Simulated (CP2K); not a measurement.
The system is GaF.

```xyz
2
Lattice="2.8877 0.0000 0.0000 0.0000 2.8877 0.0000 0.0000 0.0000 3.9161" Properties=species:S:1:pos:R:3 pbc="T T T"
Ga    0.0000    0.0000    0.0000
F     1.4438    1.4438    1.9581
```

The cell was built by a generator and needn't be a form met in nature.

Base run:

```yaml
Program: CP2K 2026.2
Functional: PBEsol
Potentials_or_basis: POTENTIAL_UZH Ga GTH-PBE-q13, F GTH-PBE-q7; TZVP-MOLOPT-PBE-GTH basis
Density_cutoff: 14966 eV
k_mesh: 9 × 9 × 7
Occupations: fermi-dirac, width 0.05 eV
Spin: no spin polarisation
```

Its results: band gap on the k mesh 0.32 eV, indirect (least direct gap 1.53 eV); pressure -6.9 GPa.

Task: The run is repeated on the same cell with these changes: functional from PBEsol to RPBE. What comes out?

Result: Band gap on the k mesh 0.31 eV, indirect (least direct gap 1.57 eV); pressure -1.0 GPa.

RPBE binds less tightly than PBEsol, so the same cell stands under more pressure.

Caveats: the potentials were made for another functional, which shifts forces and pressure; an odd mesh through Γ misses points on the zone boundary, where band edges often lie; the basis of atomic orbitals isn't converged, which shifts pressures, moduli and gaps.

Wall-clock times with 2 atoms in the input: PBEsol single point, 61 s; RPBE single point, 66 s. They ran on one thread of Arm Neoverse V2. Launch command: `OMP_NUM_THREADS=1 cp2k.psmp -i gaf_scf.inp -o gaf_scf.out`. Each time covers all that its run computed. The hosts were shared with other jobs.
